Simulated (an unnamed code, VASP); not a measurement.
# HfAl26N27 (Hf_Al): VASP beside the unnamed code

One calculation is typed for both programs; each brings its own data sets. How far apart do they land? The cell is taken from a series of runs on this material, whose earlier steps may have relaxed, scaled, displaced or heated it; both programs get it as it stands.

Method: plane waves, with VASP 6.6.1 beside it; r2SCAN, in the unnamed code.

## 1. The structure

The cell holds 54 atoms: 26 Al, 27 N and 1 Hf. Cell: a = 9.270 Å, b = 9.270 Å, c = 9.270 Å, α = 60.0°, β = 60.0°, γ = 60.0°. It derives from AlN (AlN (F-43m)). Nearest the centre at fractional (0.333, 0.667, 0.667): Hf54 at 0.12 Å, N41 at 2.03 Å, N43 at 2.04 Å, N44 at 2.09 Å, N35 at 2.09 Å, Al13 at 3.05 Å, Al11 at 3.05 Å, Al16 at 3.07 Å. The cell carries charge −1.

Structure file:

```xyz
54
Lattice="0.0000 6.5546 6.5546 6.5546 0.0000 6.5546 6.5546 6.5546 0.0000" Properties=species:S:1:pos:R:3 pbc="T T T"
Al    0.0197    6.5542    6.5602
Al    2.1817    2.1773    0.0102
Al    4.3498    4.3784    0.0570
Al    2.1814    0.0035    2.1838
Al    4.3594    8.7310    8.7373
Al    6.5636   10.9226    8.7468
Al    4.3498    0.0510    4.3842
Al    6.5639    8.7405   10.9288
Al    8.7401   10.8895   10.8959
Al    6.5491    8.7420    2.1936
Al    8.7692    4.3973    8.7160
Al    4.3471    6.5009    2.1781
Al    8.7691    8.7103    4.4031
Al    4.3580    4.3759    4.3821
Al    6.5085    6.5565    4.3523
Al    4.3472    2.1723    6.5067
Al    6.5087    4.3462    6.5624
Al    6.5518   10.9185    4.3702
Al    2.1817    6.5491    4.3819
Al    4.3738    8.7382    4.3721
Al    2.1814    4.3752    6.5558
Al    4.3628    6.5521    6.5589
Al    6.5083    8.7617    6.5563
Al   10.9286   10.9201    8.7448
Al    6.5086    6.5501    8.7678
Al    8.7382    8.7727    8.7793
N     1.0912    1.0963    1.1027
N     3.2758    3.2326    1.1014
N     5.5180    5.4587    1.1009
N     3.2756    1.0953    3.2386
N     5.4614    3.2787    3.2850
N     7.6483    5.4643    3.2953
N     5.5179    1.0949    5.4646
N     7.6486    3.2888    5.4707
N     9.9283    5.3352    5.3410
N     1.1114    3.2800    3.2856
N     3.2737    5.4610    3.3307
N     5.4442    7.6351    3.2654
N     3.2734    3.3246    5.4671
N     5.4561    5.4600    5.4662
N     7.5146    7.7073    5.4099
N     5.4445    3.2592    7.6411
N     7.5149    5.4044    7.7127
N     9.9159    7.7730    7.7788
N     1.0929    5.4633    5.4698
N     3.2741    7.6511    5.4675
N     5.4473    9.8490    5.4782
N     3.2741    5.4608    7.6579
N     5.4553    7.6493    7.6556
N     7.6472    9.8258    7.6560
N     5.4475    5.4720    9.8551
N     7.6475    7.6494    9.8323
N     9.8360    9.8318    9.8384
Hf    8.8621    6.5536    6.5592
```

## 2. The unnamed code: single point, r2SCAN

The unnamed code runs on its default PAW (the set named soft_2) files.

With cell and atoms fixed, the geometry can't cause a difference; cores, projectors, grids and the points listed under the comparison can.

Contents of input.yaml:

```yaml
crystal:
  checkpoint: "../qm1_M2.relax.run"
  host: checkpoint
total_charge: -1
basis:
  ecutwfc: 500
  xc_grid: 2
hamiltonian:
  xc: r2scan
kpoints:
  mp_grid: { grid: [2, 2, 2], shift: [0.5, 0.5, 0.5] }
magnetization:
  spin_polarized: true
  initial_magnetization: 2
  spin_locking: { lock_magnetization: hard }
scf:
  occupations: { method: fermi_dirac, width: 0.01 }
  max_iter: 100
output:
  forces: true
  eigenvalues: true
  charged_corrections:
    epsilon: 4.64
    static_epsilon: 8.52
    defect_position: [0.333333, 0.666667, 0.666667]
  eigenstates: { localisation: true }
  populations: true
  efg: {}
checkpoint:
  read: "../qm1_M2.relax.run"
  write: "../qm1_M2.point.run"
  compress: false
  write_wavefunctions: false
  write_every: 100000
```

The run is started by

```sh
$ dft run input.yaml --threads 4 --pin off --max-ram 7536MiB --backend cpu --events-out ev --progress --plain --runs-dir out
```

Numbers of over 12 decimals in the logs are rounded to 6 here.

The log of the run:

```text
Warning: This run holds its total moment fixed (magnetization.spin_locking.lock_magnetization: hard) and mixes its density by anderson or broyden (scf.mixing.algorithm, typed or taken by auto). Slabs with a fixed moment have converged under broyden above another state at the same moment, at the default mixing steps and at smaller ones, and under scf.lower_state_search: standard, light or off a state that such a mixer [...]
crystal.checkpoint: the structure is that of <dir>, a `relax` run, at its step 7: its result, under r2scan at a charge of -1 e; 54 atoms read, 0 with a starting moment; crystal.structure_sha256 for this input is
Hf: output.efg is read without spin–orbit coupling, which moves field gradients at and beside such atoms by some per cent and up to a factor of two; PAW files take it under magnetization.noncollinear and magnetization.spin_orbit
Engine: dft, aarch64-unknown-linux-gnu
Pseudopotentials: kind: paw
Pseudopotential: Al, paw, valence charge 3, recommended cutoff 500 eV (meta_gga), Al.paw
Pseudopotential: N, paw, valence charge 5, recommended cutoff 500 eV (meta_gga), N.paw
Pseudopotential: Hf, paw, valence charge 26, recommended cutoff 500 eV (meta_gga), Hf.paw
Functional definition: r2SCAN
  parameter k0 = 0.174
  parameter k1 = 0.065
  parameter a1 = 4.9479
  exchange = r2scan_x(k0 = k0, k1 = k1, a1 = a1)
  correlation = r2scan_c
Crystal: 54 atoms, lattice volume = 563.217 Å³
Basis set: ecut = 500 eV, 14331 PW (Γ), exchange–correlation on 144×144×144 points (8 copies of the dense FFT grid, shifted against one another)
Bands: 175, of which v1, the nominal top of the filled ones, is band 120 counted from 1 (119 counted from 0)
Symmetry: 1 space group operations
Space group: P1 (ITA 1), of the structure as read, at distance tolerance 8.3e-5 Å
Magnetic group: BNS 1.1 (UNI 1), of the structure as read, at distance tolerance 8.3e-5 Å
k-points: 4 of 8 (time reversal used)
Non-local potential: Al, projectors of the file, l = 0: 2, l = 1: 2, l = 2: 1
Non-local potential: N, projectors of the file, l = 0: 2, l = 1: 2, l = 2: 1
Non-local potential: Hf, projectors of the file, l = 0: 3, l = 1: 2, l = 2: 2, l = 3: 3
PAW form: soft (Blöchl's): semilocal exchange-correlation on the pseudo side does not see the compensation charge
PAW frozen core: Al, regenerated for the run's functional (the file was generated under x = pbe(κ = 0.804, μ = 0.219515), c = pbe(β = 0.066725))
PAW frozen core: N, regenerated for the run's functional (the file was generated under x = pbe(κ = 0.804, μ = 0.219515), c = pbe(β = 0.066725))
PAW frozen core: Hf, regenerated for the run's functional (the file was generated under x = pbe(κ = 0.804, μ = 0.219515), c = pbe(β = 0.066725))
PAW one-centre angular grid: Al, 302 points (default); XC on 160 Gauss nodes
PAW one-centre angular grid: N, 302 points (default); XC on 160 Gauss nodes
PAW one-centre angular grid: Hf, 974 points (default); XC on 160 Gauss nodes
Initial density: read from a saved state, or passed on in memory by an earlier SCF of this step, an earlier step, the calling program or the single point that the run made first
Stability of the state it starts from, as read at its close in the collinear treatment: not read, because the mixer in use, unlike msr1, does not test its closes by its own steps (another_mixer); its run was given moments
Starting moments: Σ|m| = 2 μB on 54 of 54 sites; this step starts from the density that it was given
Initial wavefunctions: pseudopotential atomic-orbital guess — the wavefunctions supplied were not used: k-point sampling differs
Functional: x = r2scan, c = r2scan; τ floored in thin density (d = 2e-4 eV/Å³)
iter 1 solved again at ethr=3.02e-5 eV; its pass at ethr=3.10e-3 eV (dr2=7.26e-2 eV) is discarded
SCF iter   1: F=—  HF=-40246.475921 eV  |F-HF|=—  |Δ(HF+E_count)|=         —  Δρ=1.96e-3 (↑1.96e-3 ↓1.72e-3)  dr2=7.38e-2  dr2_τ=1.52e-3  dr2_m=1.58e-3  M=2.000 μB ∫|m|=2.077 μB  β_m=1.20  ethr=3.02e-5  ⟨swp⟩=11.5  Hψ=10053  notcnv=0  defer=7
preconditioner: auto → Resta (q_TF=auto, 2.367 Å⁻¹)  ε∞=3.8  [insulator: Δε(μ)=0.654 eV  Ē_g=14.204 eV  σ=0.010 eV  W_gap=1.00  n_scr=136 (ndim 8)  ℏωp=23.8 eV  f_vac=0.000  D(μ)=0.00/eV (n_scr^D=0)  ε∞_Penn≈3.8]
spin=Collinear: Resta preconditioning applied to the charge; magnetization (m = ρ↑ − ρ↓) channel mixes plain (no charge-response kernel on spin).
[...]
no potential alignment in this run, which stands beside a crystal: run the host's input off dft write-host-input, and read the two finished runs by dft place-levels (neither reads a slab, a wire or a sheet, whose cell leaves a vacuum)
--- Band table (eV; the first three rows and the last of 8) ---
  k-point 0 ↑: bands = [... 116 lower, 7.0744, 7.1657, 7.2034, 10.8225, 11.0539, 12.1079, 12.3651, 12.5492, ... 51 higher]
  k-point 1 ↑: bands = [... 116 lower, 7.0308, 7.1298, 7.2261, 10.6449, 11.1682, 11.8560, 12.5444, 12.7726, ... 51 higher]
  k-point 2 ↑: bands = [... 116 lower, 7.0308, 7.1299, 7.2258, 10.6449, 11.1682, 11.8560, 12.5445, 12.7729, ... 51 higher]
  k-point 3 ↓: bands = [... 116 lower, 7.0624, 7.2014, 7.2025, 11.4873, 12.3017, 12.4709, 12.7403, 13.0574, ... 51 higher]
--- Löwdin populations: 54 sites ---
  site symbol       q [e]    m [muB]
     0     Al      1.8832     0.0192
     1      N      6.0722     0.0033
     2     Al      1.8824     0.0122
     3      N      6.0778     0.0364
     4     Al      1.9460     0.0973
     5      N      6.0719     0.0322
     6     Al      1.8824     0.0122
     7      N      6.0779     0.0364
     8     Al      1.8861     0.0170
     9      N      6.0649     0.0036
    10     Al      1.8934     0.0144
    11      N      6.0678     0.0042
    12     Al      1.9460     0.0973
    13      N      6.0719     0.0321
    14     Al      1.8934     0.0144
    15      N      6.0678     0.0042
    16     Al      1.8913     0.0162
    17      N      5.9637     0.0172
    18     Al      1.8865     0.0058
    19      N      6.0610     0.0133
    20     Al      1.9499     0.0878
    21      N      6.0779     0.0361
    22     Al      1.9488     0.1008
    23      N      6.0736     0.0103
[...]
46     Al      1.8987     0.0177
    47      N      6.0679     0.0041
    48     Al      1.8780     0.0067
    49      N      6.0732     0.0100
    50     Al      1.8987     0.0177
    51      N      6.0679     0.0041
    52     Al      1.8917     0.0170
    53      N      6.0815     0.0009
  spilling = 0.008344 (of n_electrons = 240.000000)
```

The job ended after 2 min (4 threads of Arm Neoverse V1, shared host; peak memory 3.2 GiB).

## 3. VASP: single point, r2SCAN

The same cell, functional, mesh and smearing now go to VASP, with its own data sets.

Lines of VASP's logs that name or quote its potential files are left out.

Contents of INCAR:

```
SYSTEM = HfAl26N27
PREC = Accurate
ENCUT = 580
EDIFF = 1E-06
NELM = 200
ISMEAR = -1
SIGMA = 0.01
LREAL = Auto
ALGO = Normal
METAGGA = R2SCAN
LASPH = .TRUE.
NELECT = 224
NBANDS = 152
ISPIN = 2
MAGMOM = 0 0 0.01 0 0 0 0.01 0 0 0 0.01 0.01 0.01 0 0 0.01 0 0 0 0 0 0 0 0 0 0 0 0.03 0.02 0.03 0 0 0.02 0 0.02 0.01 0.03 0 0.03 0 0.03 0 0.03 0.02 0 0 0 0 0 0 0 0 0 0.13
LMAXMIX = 4
LORBIT = 11
LWAVE = .FALSE.
LCHARG = .FALSE.
ISIF = 2
ISYM = 0
NUPDOWN = 2
GGA_COMPAT = .FALSE.
LMIXTAU = .TRUE.
KPAR = 4
```

Contents of POSCAR:

```
HfAl26N27
1.0
    0.0000000000      6.5546377405      6.5546377405
    6.5546377405      0.0000000000      6.5546377405
    6.5546377405      6.5546377405      0.0000000000
Al N Hf
26 27 1
Direct
    0.9988919916      0.0019559502      0.0010426131
    0.0004481414      0.0011097624      0.3317362300
    0.0065269595      0.0021642096      0.6614627094
    0.0004486898      0.3327219613      0.0000877440
    0.9999672485      0.3330303525      0.3320630120
    0.9997392052      0.3347025185      0.6666580945
    0.0065113655      0.6623546846      0.0012681700
    0.9997004996      0.6676361741      0.3337774552
    0.9951162437      0.6672058760      0.6662210383
    0.3346152614      0.0000553603      0.9990924387
    0.3313736187      0.9983765811      0.3394914519
    0.3304458685      0.0018594648      0.6613515838
    0.3313896431      0.3403585160      0.9974896535
    0.3356351460      0.3329080817      0.3319615141
    0.3356618949      0.3283391210      0.6646237028
    0.3304401941      0.6622471949      0.0009739379
    0.3356364861      0.6655540316      0.3274331504
    0.6664687440      0.0002627804      0.9992971810
    0.6674093106      0.0011052365      0.3317390266
    0.6664370192      0.0005869496      0.6666986208
    0.6674361878      0.3327352492      0.0000673477
    0.6673213526      0.3333225699      0.3322870872
    0.6720224972      0.3282248093      0.6647025759
    0.6664255967      0.6677199350      0.9995847638
    0.6719896288      0.6656554898      0.3273144127
    0.6723308934      0.6670657675      0.6660638566
    0.0845043426      0.0837265864      0.0827468600
    0.0807129715      0.0873161499      0.4124592744
    0.0794580775      0.0884997802      0.7533449352
    0.0807290317      0.4133616030      0.0863721344
    0.0840876709      0.4170864887      0.4161217573
    0.0847676317      0.4179711806      0.7488836454
    0.0794553746      0.7542444632      0.0875941801
    0.0847395339      0.7498860472      0.4170172541
    0.0570522015      0.7577928405      0.7569131261
    0.4160516391      0.0852136787      0.0843509795
    0.4209186734      0.0872183934      0.4122322017
    0.4162139199      0.0819636891      0.7486233147
    0.4209506479      0.4131364393      0.0862632580
    0.4172684521      0.4166752374      0.4157317045
    0.4273778463      0.3979793379      0.7484734812
    0.4161803689      0.7495669376      0.0810618086
    0.4273531441      0.7493282639      0.3971660266
    0.4299248132      0.7568429588      0.7559596042
    0.7506272098      0.0838620350      0.0828693504
    0.7509606051      0.0831890283      0.4163257758
    0.7536604106      0.0821198735      0.7489393812
    0.7509664509      0.4173589468      0.0821530591
    0.7513463821      0.4166129650      0.4156651804
    0.7502036832      0.4178268984      0.7488638631
    0.7536353786      0.7498893347      0.0811984712
    0.7501698240      0.7498794795      0.4168493625
    0.7501732118      0.7508171951      0.7498036931
    0.3242585727      0.6764402186      0.6755906621
```

Contents of KPOINTS:

```
Points of the shifted mesh
8
Reciprocal
 0.2500000000  0.2500000000  0.2500000000 1
 0.2500000000  0.2500000000  0.7500000000 1
 0.2500000000  0.7500000000  0.2500000000 1
 0.2500000000  0.7500000000  0.7500000000 1
 0.7500000000  0.2500000000  0.2500000000 1
 0.7500000000  0.2500000000  0.7500000000 1
 0.7500000000  0.7500000000  0.2500000000 1
 0.7500000000  0.7500000000  0.7500000000 1
```

Potentials, in the order of the species: Al, N and Hf_pv (PBE family, release 64).

The run is started by

```sh
$ mpirun -np 8 vasp_std
```

The log of the run:

```text
[banner, memory and clock lines left out]
running    8 mpi-ranks, on    1 nodes
[...]
|                                                                             |
|           W    W    AA    RRRRR   N    N  II  N    N   GGGG   !!!           |
|           W    W   A  A   R    R  NN   N  II  NN   N  G    G  !!!           |
|           W    W  A    A  R    R  N N  N  II  N N  N  G       !!!           |
|           W WW W  AAAAAA  RRRRR   N  N N  II  N  N N  G  GGG   !            |
|           WW  WW  A    A  R   R   N   NN  II  N   NN  G    G                |
|           W    W  A    A  R    R  N    N  II  N    N   GGGG   !!!           |
|                                                                             |
|     For optimal performance we recommend to set                             |
|       NCORE = 2 up to number-of-cores-per-socket                            |
|     NCORE specifies how many cores store one orbital (NPAR=cpu/NCORE).      |
|     This setting can greatly improve the performance of VASP for DFT.       |
[...]
DAV:   5    -0.665639098667E+03   -0.33195E-01   -0.33165E-01  5960   0.156E+00BRMIX: very serious problems
 the old and the new charge density differ
 old charge density:   223.00000 new  224.00000
BRMIX: very serious problems
 the old and the new charge density differ
 old charge density:   223.00000 new  224.00000
BRMIX: very serious problems
 the old and the new charge density differ
 old charge density:   223.00000 new  224.00000
BRMIX: very serious problems
 the old and the new charge density differ
 old charge density:   223.00000 new  224.00000
    0.823E+01
DAV:   6    -0.560855180844E+03    0.10478E+03   -0.23712E+02  5616   0.341E+01    0.507E+01
DAV:   7    -0.538950645265E+03    0.21905E+02   -0.11496E+01  5376   0.105E+01    0.312E+01
DAV:   8    -0.561232899104E+03   -0.22282E+02   -0.26062E+01  5616   0.130E+01    0.120E+01
DAV:   9    -0.540035410677E+03    0.21197E+02   -0.13677E+01  5152   0.110E+01    0.262E+00
[...]
DAV:  23    -0.543991181695E+03    0.53328E-03   -0.10136E-03  5768   0.789E-02    0.292E-01
DAV:  24    -0.543991077621E+03    0.10407E-03   -0.20732E-04  5768   0.369E-02    0.994E-02
DAV:  25    -0.543991076965E+03    0.65610E-06   -0.28621E-06  3776   0.513E-03
   1 F= -.54399108E+03 E0= -.54399108E+03  d E =-.503968E-12  mag=     1.9999
```

Parts of OUTCAR (step 3):

```text
  FREE ENERGIE OF THE ION-ELECTRON SYSTEM (eV)
  ---------------------------------------------------
  free  energy   TOTEN  =      -543.9910769653 eV

  energy  without entropy=     -543.9910769653  energy(sigma->0) =     -543.99107697

 magnetization (x)
# of ion       s       p       d       tot
------------------------------------------
    1        0.001   0.003   0.000   0.004
    2        0.000   0.002   0.000   0.002
    3        0.001   0.011   0.000   0.012
    4        0.000   0.002   0.000   0.002
    5        0.001   0.004   0.000   0.005
    6        0.001   0.003   0.000   0.004
    7        0.001   0.011   0.000   0.012
    8        0.001   0.003   0.000   0.004
    9        0.001   0.003   0.000   0.003
   10        0.000   0.001   0.000   0.002
   11       -0.000   0.009   0.000   0.008
   12        0.001   0.012   0.000   0.012
   13       -0.000   0.009   0.000   0.008
[...]
--------------------------------------------------
tot          0.091   0.442   0.265   0.798
```

The cell is charged against a uniform background. Harder data sets than Hf_pv exist (the GW ones), and pressures, volumes and forces can shift noticeably with them.

## 4. Comparison

Known differences besides the potentials themselves: VASP starts from the moments at which the unnamed code ended; VASP keeps PBE cores, the unnamed code makes them for the functional; the cutoff is 500 eV in the unnamed code and 580 eV in VASP (PREC = Accurate, projectors in real space); site moments are counted in spheres of each program's own size. Total energies have different zeros and are not compared.

Compared:

| quantity | unnamed code | VASP | difference |
| --- | --- | --- | --- |
| total moment, fixed by the input (μB) | 2.00 | 2.00 | 0.00 |
| moment on Hf54 (μB) | 0.13 | 0.41 | -0.27 |

Forces on 10 of the 54 atoms, those with the largest forces and the largest differences (eV/Å; atoms numbered as in POSCAR):

| atom | unnamed code x, y, z | VASP x, y, z |
| --- | --- | --- |
| Al3 | 0.147, -0.073, -0.061 | 0.140, -0.067, -0.061 |
| Al7 | 0.149, -0.061, -0.073 | 0.141, -0.060, -0.067 |
| Al11 | -0.057, -0.060, 0.113 | -0.057, -0.059, 0.113 |
| Al12 | 0.119, 0.077, 0.099 | 0.110, 0.079, 0.092 |
| Al13 | -0.058, 0.114, -0.062 | -0.059, 0.113, -0.061 |
| Al16 | 0.119, 0.098, 0.079 | 0.110, 0.093, 0.079 |
| N35 | -0.075, 0.009, 0.012 | -0.104, 0.031, 0.034 |
| N41 | 0.029, -0.067, -0.005 | 0.072, -0.100, 0.028 |
| N43 | 0.028, -0.010, -0.063 | 0.071, 0.022, -0.096 |
| Hf54 | -0.197, -0.027, -0.027 | -0.214, -0.027, -0.029 |

The forces differ by 9.4 meV/Å r.m.s., which is 16.2 % of the r.m.s. force of 0.058 eV/Å (both taken over all components). VASP's last cycles still show a density residual of 1e-02, so its state may not be settled. The cell carries a charge of -1 e against a uniform background, so its pressure also hangs on how the neutralising background is counted, and in a defect's cell a gap may be the spacing between its levels. The two runs ended with unlike total or site moments, perhaps in different magnetic states; the other differences may follow from that, so they don't measure the programs' precision.

## 5. Summary of results

* difference in moment on Hf54 (single point, r2SCAN): -0.27 μB

The difference in moment on Hf54 is -0.27 μB (single point, r2SCAN). The data sets hold unlike numbers of valence electrons (240 in the unnamed code and 224 in VASP), so part of the differences may come from the potentials. The runs of the single point, r2SCAN pair ended with unlike moments, so it says little about numerical agreement. What causes the difference of the single point, r2SCAN pair stays open here. How closely two codes agree says nothing of how well the functional describes the real material.

[Lines on the potential files, build, host, timing and source positions are cut from VASP's logs without a mark.]

[Logs are printed without paths, hosts, clocks, repeated set-up lines and the standing remarks that a program may print on its own settings, such as how far it seeks lower states.]

[Hosts, paths, dates, database ids (printed as entryN), source tags and the programs' standing remarks are cut or masked in the printed files.]

[VASP runs that did not converge can be left out without a line of their own.]
